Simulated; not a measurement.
**KC₂: from a trial structure to a relaxed crystal**

These are results of DFT PBE, scalar-relativistic, plane waves, PAW, not measurements. Cutoff 420 eV, Γ-centred k mesh, Gaussian smearing, no spin polarisation in the final step.

KC₂ was placed on the CaC2 structure type (I4/mmm, No. 139), with K in place of Ca, at a guessed volume.

```
CELL_PARAMETERS angstrom
-2.02576 2.02576 3.32246
2.02576 -2.02576 3.32246
2.02576 2.02576 -3.32246
ATOMIC_POSITIONS crystal
K 0.00000 0.00000 0.00000
C 0.59300 0.59300 0.00000
C 0.40700 0.40700 0.00000
```

Cell and atoms relax at zero pressure; the relaxation can't lower the symmetry of the start. After a coarse first stage the cell is made exact in the group found at 0.06 Å.

Formation energies are uncorrected and refer to the elements' standard structures at the same level.

Q: Describe the relaxed structure.

A: It keeps I4/mmm (No. 139). The result has the CaC2 structure. Conventional cell: a = 4.374 Å, c = 7.360 Å. K is coordinated by 10 C at 3.05–3.16 Å; around C lie 1 C at 1.26 Å.

```
K C
1.0
    -2.18724    2.18724    3.67977
     2.18724   -2.18724    3.67977
     2.18724    2.18724   -3.67977
K C
1 2
Direct
  0.00000 0.00000 0.00000
  0.58569 0.58569 0.00000
  0.41431 0.41431 0.00000
```

Q: What are its volume, energy, density and gap?

A: The volume per atom is 23.47 Å³ and the density is 1.49 g/cm³. The energy over the elements is 1.36 eV/atom. The gap on the 16×16×16 mesh is 0 eV (a metal).

The final run used a 16×16×16 mesh on its 3-atom cell and 0.10 eV smearing. For metals, differences of a few meV/atom aren't resolved. Symmetry constrained the relaxation, so the result can be a saddle point.

Cost: 3 runs of about 0.54 core-minutes in all, on Intel Xeon 6975P-C (Granite Rapids) (shared hosts).